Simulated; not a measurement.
A free-standing honeycomb monolayer of LuBi was relaxed with 5 functionals, cell and atoms free, the symmetry of the start kept (meshes: PBE 6×6×1, r2SCAN 6×6×1, PBEsol 6×6×1, LDA 6×6×1, HSE06 6×6×1). The calculation is spin-unpolarised, and the structure need not be a phase that has been made.

The r2SCAN result:
```
Lu Bi
1.0
     5.03460    0.00000    0.00000
    -2.51730    4.36009    0.00000
     0.00000    0.00000   24.60000
Lu Bi
1 1
Direct
  0.33333 0.66667 0.33320
  0.66667 0.33333 0.33347
```
Two periodic directions, a and b.

In-plane lattice: a = 5.035 Å, b = 5.035 Å, γ = 120.0°; thickness between the outer nuclei 0.01 Å. Lu has 3 Bi at 2.91 Å; Bi has 3 Lu at 2.91 Å.

Problem. How does the cell change with HSE06?

Solution. a = 5.051 Å; the area differs by +0.6 % from r2SCAN's. Lu has 3 Bi at 2.92 Å; Bi has 3 Lu at 2.92 Å.

Problem. How does the cell change with PBE?

Solution. a = 5.028 Å; the area differs by -0.2 % from r2SCAN's. Lu is surrounded by 3 Bi at 2.94 Å; Bi is surrounded by 3 Lu at 2.94 Å.

Problem. Held at the r2SCAN cell, what mean stress do LDA and PBE find, and does its sign point to their own minimum?

Solution. Not in every case. LDA -0.89 N/m, and its relaxed area is -6.4 % from r2SCAN's; PBE +0.47 N/m, and its relaxed area is -0.2 % from r2SCAN's. Compression counts positive, so a positive stress asks for a larger cell. For PBE the signs differ: the stress is read with the atoms held, and they move too when that functional relaxes the cell.

Run times: 7 timed runs behind this (inputs of 2 atoms) took 4.9 s to 2 min of wall time each (median 60 s), on 2 threads of AMD EPYC 7R13 (Zen 3), plus one NVIDIA H100 GPU for 5 of the runs. For example: LDA single point, 4.9 s on 2 threads; HSE06 relaxation, 2 min on one NVIDIA H100 GPU, with 2 threads. This isn't a like-for-like benchmark. The hosts were shared, so the times are rough. The program was a development build.
